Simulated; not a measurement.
## Two states of FeCO3

```yaml
crystal:
  lattice:
    - [4.71899, -0.00121, 0.08774]
    - [-2.36054, 4.16272, -0.07322]
    - [-2.26398, 1.35094, 5.32331]
  atoms:
    - { symbol: Fe, position: [0.02011, 0.00671, 0.00035] }
    - { symbol: Fe, position: [0.50318, 0.49392, 0.48713] }
    - { symbol: C, position: [0.26117, 0.74905, 0.75691] }
    - { symbol: C, position: [0.75023, 0.25736, 0.25045] }
    - { symbol: O, position: [0.53008, 0.76174, 0.74496] }
    - { symbol: O, position: [0.23504, 0.02329, 0.74882] }
    - { symbol: O, position: [0.98310, 0.48343, 0.74785] }
    - { symbol: O, position: [0.47767, 0.26018, 0.25421] }
    - { symbol: O, position: [0.73838, 0.97205, 0.23858] }
    - { symbol: O, position: [0.04527, 0.53194, 0.25268] }
```

Single point with PBE, with U_eff = 5.98 eV on Fe d (all-electron-ortho-atomic projectors). Cutoff 420 eV, PAW datasets, 5×5×4 Γ-centred k mesh, tetrahedron filling.

State A: Fe1 up, Fe2 down (collinear spin). State B: Fe1 up, Fe2 up (collinear spin).

Task: Compare the two self-consistent states.

Result: State A is lower by 1.1 meV an atom at zero smearing.

```json
{"state": "A", "free energy (meV/atom)": "0.0", "largest moment in a small sphere (μB)": "3.45", "net moment (μB/cell)": "0.00", "gap on mesh (eV)": "3.83", "pressure (GPa)": "-5.7", "largest force (eV/Å)": "3.42"}
{"state": "B", "free energy (meV/atom)": "1.1", "largest moment in a small sphere (μB)": "3.45", "net moment (μB/cell)": "8.00", "gap on mesh (eV)": "3.58", "pressure (GPa)": "-5.6", "largest force (eV/Å)": "3.42"}
```

Origin: a strained cell with displaced atoms, so it need not be a known compound. Caveats: empty levels are not fully converged; an odd or shifted mesh can miss the band edges, so this level's true gap may be smaller; atoms or cell far from equilibrium; gaps of Fe, Co and Ni magnets come out low on these datasets; forces and stress under tetrahedra may miss the slope of the energy.

Timing: of two timed runs behind this (inputs of 10 atoms), the shorter took 70 s of wall time and the longer 76 s, on 2 threads (processor not recorded). The program was a development build.
